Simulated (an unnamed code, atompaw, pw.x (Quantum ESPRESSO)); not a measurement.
# Equation-of-state test of one PAW (atompaw) potential (Nb (Z = 41))

| Property | Result |
| --- | --- |
| Element | niobium |
| Generator | atompaw 4.2.0.5 |
| Type | PAW |
| Functional | LDA (PW92) |
| Relativity | scalar-relativistic |
| Frozen core | [Ar] 3d10 |
| Valence charge | 13 |
| Reference configuration | 4s2 4p6 4d4.5 5s0.5 5p0 |
| Partial waves | 4s (bound): rc 1.90 bohr; 5s (bound): rc 2.50 bohr; 4p (bound): rc 1.65 bohr; 5p (bound, empty): rc 2.50 bohr; 4d (bound): rc 2.50 bohr; 4d channel at 0.1 Ry: rc 2.50 bohr |
| Local potential | troulliermartins scheme with l = 3 at 1 Ry, radius 2.05 bohr |
| Core correction | smooth core density matched at 1.45 bohr |
| Augmentation charge | sinc compensation charge, radius 2.25 bohr; PAW radius 2.50 bohr; waves and projectors: custom polynom2 7 10 vanderbiltortho |

Crystal test: bcc Nb in pw.x 7.5, no spin, 14³ k-points, Fermi–Dirac smearing 0.01 Ry, cutoffs 100/900 Ry. The reference is all-electron LAPW (unnamed code) with the same functional, mesh and smearing; V0 and B0 come from Birch–Murnaghan fits to the pressures at five volumes. Errors are pseudo minus all-electron; Δ is the rms difference of the E(V) curves that follow from these fits, minima aligned, over ±6 % about the mean V0. Mesh and smearing are coarse, so the numbers serve the comparison and aren't converged zero-temperature values; the lattice is a test structure that the element need not adopt.

| V (Å³/atom) | P all-electron (GPa) | P pseudo (GPa) |
| --- | --- | --- |
| 16.348 | 10.04 | 8.45 |
| 16.778 | 4.51 | 3.09 |
| 17.208 | -0.41 | -1.69 |
| 17.638 | -4.80 | -5.96 |
| 18.068 | -8.72 | -9.77 |

All-electron: a0 = 3.250 Å (V0 = 17.17 Å³/atom), B0 = 187.3 GPa.

Pseudopotential: mean pressure error (GPa): -1.30; a0 (Å): 3.243; a0 error (%): -0.23; B0 error (%): -0.4; Δ (meV/atom): 4.9.

At the middle volume, how do free energy and pressure move when the wave cutoff is lowered (ecutrho held at 900 Ry)?

```json
{"cutoff (Ry)": "45", "shift of F (meV/atom)": "+27.5", "shift of P (GPa)": "-0.74"}
{"cutoff (Ry)": "60", "shift of F (meV/atom)": "+10.2", "shift of P (GPa)": "-0.14"}
{"cutoff (Ry)": "80", "shift of F (meV/atom)": "+3.0", "shift of P (GPa)": "-0.05"}
```

The run at the middle volume (104 k-points, 10 iterations) took about 51 s on one core of a shared host (Intel(R) Xeon(R) Platinum 8488C, 192 threads, 744 GiB, load 81).
